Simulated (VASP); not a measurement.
Wanted: the native input for a VASP 6.6.1 run.

```
Task                   : relaxation of cell and atoms
Functional             : PBE
Potentials or basis    : VASP PAW PBE potentials, release 64 (Al, Cl)
Cutoff                 : 600 eV
k mesh                 : 8 × 8 × 8
Occupations            : fermi-dirac, width 0.05 eV
Spin                   : no spin polarisation
Further INCAR settings : ALGO = Normal; EDIFF = 1e-06; IBRION = 2; EDIFFG = -0.005; NSW = 40; ISIF = 3
```

The structure of AlCl lies in POSCAR:

```
AlCl
1.0
    0.0000000000      2.8486347600      2.8486347600
    2.8486347600      0.0000000000      2.8486347600
    2.8486347600      2.8486347600      0.0000000000
Al Cl
1 1
Direct
    0.5000000000      0.5000000000      0.5000000000
    0.0000000000      0.0000000000      0.0000000000
```

The cell was built by a generator and needn't be a form met in nature.

These files were run (other wordings do the same):

INCAR

```
PREC = Accurate
ENCUT = 600
EDIFF = 1E-6
ISMEAR = -1
SIGMA = 0.05
LREAL = False
LASPH = True
NELM = 80
ALGO = Normal
ISIF = 3
LWAVE = False
LCHARG = False
GGA = PE
IBRION = 2
NSW = 40
EDIFFG = -0.005
```

KPOINTS

```
Automatic mesh
0
Gamma
  8 8 8
```

Potentials or basis: VASP PAW PBE potentials, release 64 (Al, Cl).

The run is started by

```console
$ cat potpaw_PBE.64/Al/POTCAR potpaw_PBE.64/Cl/POTCAR > POTCAR
$ mpirun -np 1 vasp_std > vasp.out
```

It gave:

| Quantity | Value |
| --- | --- |
| Relaxed volume | 28.23 Å³/atom |
| Relaxed cell | a = 4.306 Å, b = 4.306 Å, c = 4.306 Å, α = 60.00°, β = 60.00°, γ = 60.00° |
| Space group after relaxing (to 0.05 Å) | Fm-3m (No. 225) |
| Energy gained by relaxing | 79.1 meV/atom |
| Ionic steps | 4 |
| Pressure after relaxing | 0.0 GPa |
| Band gap on the k mesh | 0.61 eV, direct |

Caveat: the volume moved by over 15 % at a fixed basis, so the end points are rough.

It took 12 s on 1 thread of Intel(R) Xeon(R) 6975P-C (Granite Rapids) (shared host), peak memory 0.18 GiB.
